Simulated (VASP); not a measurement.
**RbCl in VASP: one cell, several levels of theory**

Aim: gap, levels, forces and stress of RbCl (rocksalt) at fixed geometry. Runs: PBE, r2SCAN. The results are then set beside those of the unnamed code for the same cell.

Program: VASP 6.6.1. PAW datasets, plane waves. Computed at 0 K without zero-point motion; spin polarisation is off.

**1. The system as given**

The cell comes from an earlier relaxation with r2SCAN in another program.

The symmetry is Fm-3m (No. 225, cubic); conventional cell a = 6.612 Å, 36.13 Å³ an atom. Rb has 6 Cl at 3.31 Å; Cl has 6 Rb at 3.31 Å.

As a file:

```cif
data_structure
_symmetry_space_group_name_H-M 'P 1'
_symmetry_Int_Tables_number 1
_cell_length_a 4.6751
_cell_length_b 4.6751
_cell_length_c 4.6751
_cell_angle_alpha 60.000
_cell_angle_beta 60.000
_cell_angle_gamma 60.000
_cell_volume 72.25
loop_
_atom_site_label
_atom_site_type_symbol
_atom_site_fract_x
_atom_site_fract_y
_atom_site_fract_z
_atom_site_occupancy
Rb1 Rb 0.00000 0.00000 0.00000 1
Cl1 Cl 0.50000 0.50000 0.50000 1
```

**2. PBE**

The input, INCAR:

```
ENCUT = 520.000000
SIGMA = 0.020000
EDIFF = 1.00e-07
GGA = PE
PREC = Accurate
IBRION = -1
ISIF = 2
ISMEAR = -1
NBANDS = 15
NELM = 120
NSW = 0
LASPH = .TRUE.
LCHARG = .FALSE.
LWAVE = .FALSE.
LREAL = .FALSE.
```

The input, KPOINTS:

```
KPOINTS created by Atomic Simulation Environment
0
Gamma
6 6 6
0 0 0
```

The input, KPOINTS_OPT:

```
special points
6
Reciprocal
0.0000000000 0.0000000000 0.0000000000 1
0.5000000000 0.0000000000 0.5000000000 1
0.6250000000 0.2500000000 0.6250000000 1
0.3750000000 0.3750000000 0.7500000000 1
0.5000000000 0.5000000000 0.5000000000 1
0.5000000000 0.2500000000 0.7500000000 1
```

The input, POSCAR:

```
Rb Cl
 1.0000000000000000
    -0.0000000000000000    3.3058128185602906    3.3058128185602906
     3.3058128185602906   -0.0000000000000000    3.3058128185602906
     3.3058128185602906    3.3058128185602906   -0.0000000000000000
 Rb  Cl
   1   1
Cartesian
  0.0000000000000000  0.0000000000000000 -0.0000000000000000
  3.3058128185602906  3.3058128185602906  3.3058128185602906
```

Potentials: the recommended PBE PAW datasets, 16 valence electrons in the neutral cell.

The run is started by

```console
mpirun -np 1 vasp_std
```

Standard output, without the iteration lines:

```text
POSCAR found type information on POSCAR RbCl
 POSCAR found :  2 types and       2 ions
 LDA part: xc-table for (Slater+PW92), standard interpolation
 POSCAR, INCAR and KPOINTS ok, starting setup
 FFT: planning ... GRIDC
 FFT: planning ... GRID_SOFT
 FFT: planning ... GRID
 WAVECAR not read
 entering main loop
 Start KPOINTS_OPT (optional k-point list driver)
k-point batch [1-6\6]
```

OSZICAR:

```text
N       E                     dE             d eps       ncg     rms          rms(c)
DAV:   1     0.800004382184E+02    0.80000E+02   -0.69016E+03   480   0.929E+02
DAV:   2    -0.120786414184E+01   -0.81208E+02   -0.74059E+02   712   0.167E+02
DAV:   3    -0.689430687216E+01   -0.56864E+01   -0.56508E+01   627   0.445E+01
DAV:   4    -0.703531887882E+01   -0.14101E+00   -0.14097E+00   724   0.716E+00
DAV:   5    -0.703672169850E+01   -0.14028E-02   -0.14028E-02   656   0.711E-01    0.312E+00
DAV:   6    -0.667673455317E+01    0.35999E+00   -0.49948E-01   578   0.345E+00    0.238E+00
DAV:   7    -0.665406091265E+01    0.22674E-01   -0.12181E-01   641   0.184E+00    0.143E+00
DAV:   8    -0.666824754349E+01   -0.14187E-01   -0.17669E-02   580   0.811E-01    0.175E-01
DAV:   9    -0.666932750668E+01   -0.10800E-02   -0.14322E-03   606   0.202E-01    0.102E-01
DAV:  10    -0.666994977765E+01   -0.62227E-03   -0.54494E-04   501   0.147E-01    0.155E-02
DAV:  11    -0.666996581644E+01   -0.16039E-04   -0.25409E-05   634   0.326E-02    0.113E-02
DAV:  12    -0.666997251900E+01   -0.67026E-05   -0.13266E-05   501   0.216E-02    0.334E-03
DAV:  13    -0.666997260488E+01   -0.85881E-07   -0.24449E-07   655   0.332E-03
   1 F= -.66699726E+01 E0= -.66699726E+01  d E =-.144630E-11
       N       E                     dE             ncg
DAV:   1    -0.524022315275E+02   -0.28306E+04      180
DAV:   2    -0.546705886546E+03   -0.49430E+03      275
DAV:   3    -0.580825459948E+03   -0.34120E+02      250
DAV:   4    -0.581978858554E+03   -0.11534E+01      234
DAV:   5    -0.581987894417E+03   -0.90359E-02      250
DAV:   6    -0.581988248210E+03   -0.35379E-03      291
DAV:   7    -0.581988250145E+03   -0.19348E-05      250
DAV:   8    -0.581988250189E+03   -0.43864E-07      206
```

The lines after F= are the extra pass for the points of KPOINTS_OPT, at fixed density; their E is not a total energy.

Parts of OUTCAR:

```text
k-points           NKPTS =     16   k-points in BZ     NKDIM =     16   number of bands    NBANDS=     15

   NELECT =      16.0000    total number of electrons

   dimension x,y,z NGX =    36 NGY =   36 NGZ =   36
   dimension x,y,z NGXF=    72 NGYF=   72 NGZF=   72

  energy-cutoff  :      520.00
  volume of cell :       72.25
      direct lattice vectors                 reciprocal lattice vectors
     0.000000000  3.305812819  3.305812819    -0.151248733  0.151248733  0.151248733
     3.305812819  0.000000000  3.305812819     0.151248733 -0.151248733  0.151248733
     3.305812819  3.305812819  0.000000000     0.151248733  0.151248733 -0.151248733

 k-points in reciprocal lattice and weights: KPOINTS created by Atomic Simulation Env
   0.00000000  0.00000000  0.00000000       0.005
   0.16666667  0.00000000  0.00000000       0.037
   0.33333333  0.00000000  0.00000000       0.037
   0.50000000  0.00000000  0.00000000       0.019
   0.16666667  0.16666667  0.00000000       0.028
   0.33333333  0.16666667  0.00000000       0.111
   0.50000000  0.16666667  0.00000000       0.111
  -0.33333333  0.16666667  0.00000000       0.111
[... 8 more k-points ...]

 E-fermi :  -1.4576

 k-point     1 :       0.0000    0.0000    0.0000
  band No.  band energies     occupation
      1     -25.8845      2.00000
      2     -13.9148      2.00000
      3      -9.9334      2.00000
      4      -9.9334      2.00000
      5      -9.9334      2.00000
      6      -1.9292      2.00000
      7      -1.9292      2.00000
      8      -1.9292      2.00000
      9       3.0247      0.00000
     10       6.0553      0.00000
     11       6.0553      0.00000
     12       6.0553      0.00000
     13       7.0297      0.00000
     14       7.0297      0.00000
     15      10.1353      0.00000

 k-point     2 :       0.1667    0.0000    0.0000
  band No.  band energies     occupation
      1     -25.8808      2.00000
      2     -13.9295      2.00000
      3      -9.9365      2.00000
      4      -9.9365      2.00000
      5      -9.9275      2.00000
      6      -2.1789      2.00000
      7      -2.0154      2.00000
      8      -2.0154      2.00000
      9       3.6363      0.00000
     10       5.8827      0.00000
     11       6.3951      0.00000
     12       6.3951      0.00000
     13       7.4270      0.00000
     14       7.4270      0.00000
     15      11.1789      0.00000

 k-point     3 :       0.3333    0.0000    0.0000
  band No.  band energies     occupation
      1     -25.8734      2.00000
      2     -13.9585      2.00000
      3      -9.9425      2.00000
      4      -9.9425      2.00000
      5      -9.9160      2.00000
      6      -2.5923      2.00000
      7      -2.1785      2.00000
      8      -2.1785      2.00000
      9       4.9623      0.00000
     10       5.8627      0.00000
     11       7.3311      0.00000
     12       7.3311      0.00000
     13       8.4366      0.00000
     14       8.4366      0.00000
     15      10.8247      0.00000

 k-point     4 :       0.5000    0.0000    0.0000
  band No.  band energies     occupation
      1     -25.8697      2.00000
      2     -13.9729      2.00000
      3      -9.9455      2.00000
      4      -9.9455      2.00000
      5      -9.9104      2.00000
      6      -2.7708      2.00000
      7      -2.2560      2.00000
      8      -2.2560      2.00000
      9       5.7740      0.00000
     10       5.9942      0.00000
     11       8.1716      0.00000
     12       8.1716      0.00000
     13       9.3872      0.00000
     14       9.3872      0.00000
     15       9.9936      0.00000

 k-point     5 :       0.1667    0.1667    0.0000
  band No.  band energies     occupation
      1     -25.8796      2.00000
      2     -13.9268      2.00000
      3      -9.9572      2.00000
      4      -9.9572      2.00000
      5      -9.9132      2.00000
      6      -2.2943      2.00000
      7      -1.9683      2.00000
      8      -1.9683      2.00000
      9       3.7418      0.00000
     10       5.4179      0.00000
     11       6.7486      0.00000
     12       6.7486      0.00000
     13       7.2528      0.00000
     14       7.7889      0.00000
     15      11.4589      0.00000

[... the tables of k-points 6 to 16 left out ...]

  Total        0.2798922      0.2798922      0.2798922     -0.0000000      0.0000000     -0.0000000
  in kB        6.2063551      6.2063551      6.2063551     -0.0000000      0.0000000     -0.0000000
  external PRESSURE =       6.2063551 kB  Pullay stress =       0.0000000 kB

 POSITION                                       TOTAL-FORCE (eV/Angst)
 -----------------------------------------------------------------------------------
      0.00000      0.00000      0.00000         0.000000     -0.000000      0.000000
      3.30581      3.30581      3.30581        -0.000000      0.000000     -0.000000
 -----------------------------------------------------------------------------------
    total drift:                                0.000000      0.000000      0.000000

  FREE ENERGIE OF THE ION-ELECTRON SYSTEM (eV)
  ---------------------------------------------------
  free  energy   TOTEN  =        -6.6699726049 eV

  energy  without entropy=       -6.6699726049  energy(sigma->0) =       -6.66997260
```

Hardware: 1 MPI rank of Intel Xeon Platinum 8488C, shared host.

The levels at the points of KPOINTS_OPT are read from vasprun.xml.

Band energies at the special points (eV, zero at the top of v, the last band that the electrons fill by count):

```csv
point,v−1,v,c,c+1
Γ,0.00,0.00,4.95,7.98
X,-0.10,-0.10,6.22,8.00
U,-0.28,-0.22,6.94,8.67
K,-0.28,-0.22,6.94,8.67
L,-0.33,-0.33,7.70,7.92
W,-0.24,-0.24,7.65,7.65
```

Gap with PBE: 4.95 eV, direct (Γ). The pressure is 0.62 GPa; the forces vanish within 0.01 eV/Å.

**3. Single point with r2SCAN**

The input, INCAR:

```
ENCUT = 520.000000
SIGMA = 0.010000
EDIFF = 1.00e-07
ALGO = Normal
METAGGA = R2SCAN
PREC = Accurate
IBRION = -1
ISIF = 2
ISMEAR = 0
NBANDS = 15
NELM = 120
NSW = 0
LASPH = .TRUE.
LCHARG = .TRUE.
LELF = .TRUE.
LWAVE = .FALSE.
LREAL = .FALSE.
```

KPOINTS is that of step 2.

KPOINTS_OPT is that of step 2.

POSCAR is that of step 2.

The run is started by

```console
mpirun -np 1 vasp_std
```

Printed to the terminal (iteration lines stand in OSZICAR):

```text
POSCAR found type information on POSCAR RbCl
 POSCAR found :  2 types and       2 ions
 -----------------------------------------------------------------------------
|                                                                             |
|                                                                             |
|     You enforced a specific xc type in the INCAR file but a different       |
|     I HOPE YOU KNOW WHAT YOU ARE DOING!                                     |
|                                                                             |
 -----------------------------------------------------------------------------

 LDA part: xc-table for (None), standard interpolation
 POSCAR, INCAR and KPOINTS ok, starting setup
 FFT: planning ... GRIDC
 FFT: planning ... GRID_SOFT
 FFT: planning ... GRID
 WAVECAR not read
 entering main loop
 Start KPOINTS_OPT (optional k-point list driver)
k-point batch [1-6\6]
```

OSZICAR:

```text
N       E                     dE             d eps       ncg     rms          rms(c)
DAV:   1     0.590642714620E+02    0.59064E+02   -0.70345E+03   480   0.950E+02
DAV:   2    -0.234249101662E+02   -0.82489E+02   -0.75246E+02   719   0.171E+02
DAV:   3    -0.292310628219E+02   -0.58062E+01   -0.57667E+01   634   0.457E+01
DAV:   4    -0.293891144493E+02   -0.15805E+00   -0.15800E+00   724   0.755E+00
DAV:   5    -0.293906004776E+02   -0.14860E-02   -0.14860E-02   635   0.736E-01    0.274E+00
DAV:   6    -0.244095107487E+02    0.49811E+01   -0.11620E+00   762   0.705E+00    0.265E+00
DAV:   7    -0.243653482879E+02    0.44162E-01   -0.24998E-01   620   0.284E+00    0.146E+00
DAV:   8    -0.243780594274E+02   -0.12711E-01   -0.17249E-02   543   0.938E-01    0.574E-01
DAV:   9    -0.243844727310E+02   -0.64133E-02   -0.91724E-03   529   0.702E-01    0.164E-01
DAV:  10    -0.243852171457E+02   -0.74441E-03   -0.98335E-04   613   0.207E-01    0.502E-02
DAV:  11    -0.243853446639E+02   -0.12752E-03   -0.17569E-04   522   0.108E-01    0.158E-02
DAV:  12    -0.243853471976E+02   -0.25337E-05   -0.82072E-06   669   0.218E-02    0.841E-03
DAV:  13    -0.243853476972E+02   -0.49958E-06   -0.17951E-06   529   0.109E-02    0.872E-04
DAV:  14    -0.243853476292E+02    0.67967E-07   -0.11520E-07   615   0.263E-03
   1 F= -.24385348E+02 E0= -.24385348E+02  d E =-.974734E-13
       N       E                     dE             ncg
DAV:   1    -0.913930288508E+02   -0.28696E+04      180
DAV:   2    -0.607053849157E+03   -0.51566E+03      282
DAV:   3    -0.642145375243E+03   -0.35092E+02      243
DAV:   4    -0.643288739833E+03   -0.11434E+01      248
DAV:   5    -0.643297892195E+03   -0.91524E-02      250
DAV:   6    -0.643298247999E+03   -0.35580E-03      277
DAV:   7    -0.643298250035E+03   -0.20363E-05      250
DAV:   8    -0.643298250089E+03   -0.53979E-07      199
```

From OUTCAR:

```text
k-points           NKPTS =     16   k-points in BZ     NKDIM =     16   number of bands    NBANDS=     15

   NELECT =      16.0000    total number of electrons

   dimension x,y,z NGX =    36 NGY =   36 NGZ =   36
   dimension x,y,z NGXF=    72 NGYF=   72 NGZF=   72

  energy-cutoff  :      520.00
  volume of cell :       72.25
      direct lattice vectors                 reciprocal lattice vectors
     0.000000000  3.305812819  3.305812819    -0.151248733  0.151248733  0.151248733
     3.305812819  0.000000000  3.305812819     0.151248733 -0.151248733  0.151248733
     3.305812819  3.305812819  0.000000000     0.151248733  0.151248733 -0.151248733

 k-points in reciprocal lattice and weights: KPOINTS created by Atomic Simulation Env
   0.00000000  0.00000000  0.00000000       0.005
   0.16666667  0.00000000  0.00000000       0.037
   0.33333333  0.00000000  0.00000000       0.037
   0.50000000  0.00000000  0.00000000       0.019
   0.16666667  0.16666667  0.00000000       0.028
   0.33333333  0.16666667  0.00000000       0.111
   0.50000000  0.16666667  0.00000000       0.111
  -0.33333333  0.16666667  0.00000000       0.111
[... 8 more k-points ...]

 E-fermi :  -2.3021

 k-point     1 :       0.0000    0.0000    0.0000
  band No.  band energies     occupation
      1     -27.0185      2.00000
      2     -14.8817      2.00000
      3     -10.5214      2.00000
      4     -10.5214      2.00000
      5     -10.5214      2.00000
      6      -2.3473      2.00000
      7      -2.3473      2.00000
      8      -2.3473      2.00000
      9       3.2091      0.00000
     10       6.2588      0.00000
     11       6.2588      0.00000
     12       6.2588      0.00000
     13       7.4216      0.00000
     14       7.4216      0.00000
     15      10.0070      0.00000

 k-point     2 :       0.1667    0.0000    0.0000
  band No.  band energies     occupation
      1     -27.0147      2.00000
      2     -14.8956      2.00000
      3     -10.5240      2.00000
      4     -10.5240      2.00000
      5     -10.5151      2.00000
      6      -2.5883      2.00000
      7      -2.4317      2.00000
      8      -2.4317      2.00000
      9       3.8170      0.00000
     10       6.0236      0.00000
     11       6.6123      0.00000
     12       6.6123      0.00000
     13       7.8304      0.00000
     14       7.8304      0.00000
     15      11.1466      0.00000

 k-point     3 :       0.3333    0.0000    0.0000
  band No.  band energies     occupation
      1     -27.0070      2.00000
      2     -14.9233      2.00000
      3     -10.5292      2.00000
      4     -10.5292      2.00000
      5     -10.5031      2.00000
      6      -2.9955      2.00000
      7      -2.5920      2.00000
      8      -2.5920      2.00000
      9       5.1183      0.00000
     10       5.9603      0.00000
     11       7.5921      0.00000
     12       7.5921      0.00000
     13       8.8623      0.00000
     14       8.8623      0.00000
     15      11.2821      0.00000

 k-point     4 :       0.5000    0.0000    0.0000
  band No.  band energies     occupation
      1     -27.0032      2.00000
      2     -14.9369      2.00000
      3     -10.5318      2.00000
      4     -10.5318      2.00000
      5     -10.4972      2.00000
      6      -3.1735      2.00000
      7      -2.6684      2.00000
      8      -2.6684      2.00000
      9       5.8285      0.00000
     10       6.1378      0.00000
     11       8.5092      0.00000
     12       8.5092      0.00000
     13       9.6860      0.00000
     14       9.6860      0.00000
     15      10.5866      0.00000

 k-point     5 :       0.1667    0.1667    0.0000
  band No.  band energies     occupation
      1     -27.0135      2.00000
      2     -14.8930      2.00000
      3     -10.5450      2.00000
      4     -10.5450      2.00000
      5     -10.5002      2.00000
      6      -2.7027      2.00000
      7      -2.3862      2.00000
      8      -2.3862      2.00000
      9       3.9327      0.00000
     10       5.5382      0.00000
     11       6.9812      0.00000
     12       6.9812      0.00000
     13       7.6573      0.00000
     14       8.1878      0.00000
     15      11.4304      0.00000

[... the tables of k-points 6 to 16 left out ...]

  Total        0.0094733      0.0094733      0.0094733      0.0000000      0.0000000      0.0000000
  in kB        0.2100623      0.2100623      0.2100623      0.0000000      0.0000000      0.0000000
  external PRESSURE =       0.2100623 kB  Pullay stress =       0.0000000 kB

 POSITION                                       TOTAL-FORCE (eV/Angst)
 -----------------------------------------------------------------------------------
      0.00000      0.00000      0.00000        -0.000000     -0.000000     -0.000000
      3.30581      3.30581      3.30581         0.000000      0.000000      0.000000
 -----------------------------------------------------------------------------------
    total drift:                                0.000000      0.000000      0.000000

  FREE ENERGIE OF THE ION-ELECTRON SYSTEM (eV)
  ---------------------------------------------------
  free  energy   TOTEN  =       -24.3853476292 eV

  energy  without entropy=      -24.3853476292  energy(sigma->0) =      -24.38534763
```

Hardware: 1 MPI rank of Intel Xeon Platinum 8488C, shared host.

The levels at the points of KPOINTS_OPT are read from vasprun.xml.

Near the gap, in eV above the top of the last filled band v; c is the band after it:

```csv
point,v−1,v,c,c+1
Γ,0.00,0.00,5.56,8.61
X,-0.10,-0.10,6.67,8.85
U,-0.29,-0.21,7.42,9.17
K,-0.29,-0.21,7.42,9.17
L,-0.32,-0.32,8.18,8.48
W,-0.24,-0.24,8.14,8.14
```

Gap with r2SCAN: 5.56 eV, direct (Γ). Pressure: 0.02 GPa; the forces vanish within 0.01 eV/Å.

The maps below are laid out on this run's own conventional cell (a, b, c = 6.612, 6.612, 6.612 Å).

Density in a lattice plane of the grid's cell (edges 6.61 and 6.61 Å, at 0.000 of the third edge), which holds Rb and Cl.

Values in e/Å³, 12 rows by 12 columns:
```
 2.00  1.29  0.23  0.06  0.25  1.15  1.66  1.15  0.25  0.06  0.23  1.29
 0.42  0.23  0.05  0.02  0.08  0.25  0.41  0.25  0.08  0.02  0.05  0.23
 0.08  0.06  0.02  0.01  0.02  0.06  0.08  0.06  0.02  0.01  0.02  0.06
 0.41  0.25  0.08  0.02  0.05  0.23  0.42  0.23  0.05  0.02  0.08  0.25
 1.66  1.15  0.25  0.06  0.23  1.29  2.00  1.29  0.23  0.06  0.25  1.15
-0.05  1.66  0.41  0.08  0.42  2.00  1.90  2.00  0.42  0.08  0.41  1.66
 1.66  1.15  0.25  0.06  0.23  1.29  2.00  1.29  0.23  0.06  0.25  1.15
 0.41  0.25  0.08  0.02  0.05  0.23  0.42  0.23  0.05  0.02  0.08  0.25
 0.08  0.06  0.02  0.01  0.02  0.06  0.08  0.06  0.02  0.01  0.02  0.06
 0.42  0.23  0.05  0.02  0.08  0.25  0.41  0.25  0.08  0.02  0.05  0.23
 2.00  1.29  0.23  0.06  0.25  1.15  1.66  1.15  0.25  0.06  0.23  1.29
 1.90  2.00  0.42  0.08  0.41  1.66 -0.05  1.66  0.41  0.08  0.42  2.00
```
Columns run along the first of these edges and rows up along the second, over one cell in 12 and 12 even steps from the bottom left corner. Atoms in the plane (fractional): Rb at (0.00, 0.00), Rb at (0.50, 0.50), Cl at (0.00, 0.50), Cl at (0.50, 0.00).

ELF in the same plane.

Ten even steps from ' ' (0.01) to '@' (0.87):
```
**%%@@@@##..  ==%%@@@@%%**%%@@@@%%==  ..##@@@@%%
@@@@@@@@++    ==%%@@@@@@@@@@@@@@%%==    ++@@@@@@
@@@@%%**::    ::**%%@@@@@@@@@@%%**::    ::**%%@@
::::..          ::==++++**++++==::          ..::
                                                
**++++==::          ..::::::..          ::==++++
@@@@@@%%**::    ::**%%@@@@@@%%**::    ::**%%@@@@
@@@@@@@@%%==    ++@@@@@@@@@@@@@@++    ==%%@@@@@@
**%%@@@@%%==  ..##@@@@%%**%%@@@@##..  ==%%@@@@%%
::++@@@@@@++  ..##@@@@++--++@@@@##..  ++@@@@@@++
**%%@@@@%%==  ..##@@@@%%**%%@@@@##..  ==%%@@@@%%
@@@@@@@@%%==    ++@@@@@@@@@@@@@@++    ==%%@@@@@@
@@@@@@%%**::    ::**%%@@@@@@%%**::    ::**%%@@@@
**++++==::          ..::::::..          ::==++++
                                                
::::..          ::==++++**++++==::          ..::
@@@@%%**::    ::**%%@@@@@@@@@@%%**::    ::**%%@@
@@@@@@@@++    ==%%@@@@@@@@@@@@@@%%==    ++@@@@@@
**%%@@@@##..  ==%%@@@@%%**%%@@@@%%==  ..##@@@@%%
--++@@@@##..  ++@@@@@@++::++@@@@@@++  ..##@@@@++
```
Columns run along the first of these edges and rows up along the second, over one cell in 24 and 20 even steps from the bottom left corner. Atoms in the plane (fractional): Rb at (0.00, 0.00), Rb at (0.50, 0.50), Cl at (0.00, 0.50), Cl at (0.50, 0.00).

Both are smooth fields of the valence electrons: close to the nuclei they are not physical.

Outside the cores ELF peaks at 0.88 in the shell around Cl, 0.8 Å from Cl.

**4. Results**

| level | gap (eV) | pressure (GPa) | unnamed code: gap (eV) | unnamed code: pressure (GPa) |
| --- | --- | --- | --- | --- |
| PBE | 4.95 | 0.62 | 4.96 | 0.62 |
| r2SCAN | 5.56 | 0.02 | 5.56 | 0.02 |

**Reading.** The gap spans 4.95 eV (PBE) to 5.56 eV (r2SCAN). At this one volume the pressure spans 0.0 GPa (r2SCAN) to 0.6 GPa (PBE): PBE wants the largest cell and r2SCAN the smallest. The two programs agree on the gap within 0.01 eV, far less than the spread between functionals. Each program uses its own PAW datasets and cutoff.
